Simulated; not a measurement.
# Sr, bcc: geometry optimisation

Method: DFT, PBE, plane waves (420 eV) with PAW, scalar-relativistic.

k-point mesh 9×9×9, Fermi-Dirac smearing 0.1 eV, no spin polarisation. Cell and atoms relax.

Starting structure:

```xyz
1
Lattice="-2.4147 2.4147 2.4147 2.4147 -2.4147 2.4147 2.4147 2.4147 -2.4147" Properties=species:S:1:pos:R:3 pbc="T T T"
Sr    0.0000    0.0000    0.0000
```

What cell does the relaxation end in?

Im-3m with a = 4.769 Å; 54.24 Å³ per atom against 56.32 at the start (-3.7 %).

How much energy does the relaxation gain?

2.5 meV per atom.

Timing: the PBE relaxation behind this needed 5.4 s on one thread (processor not recorded). The program was a development build.
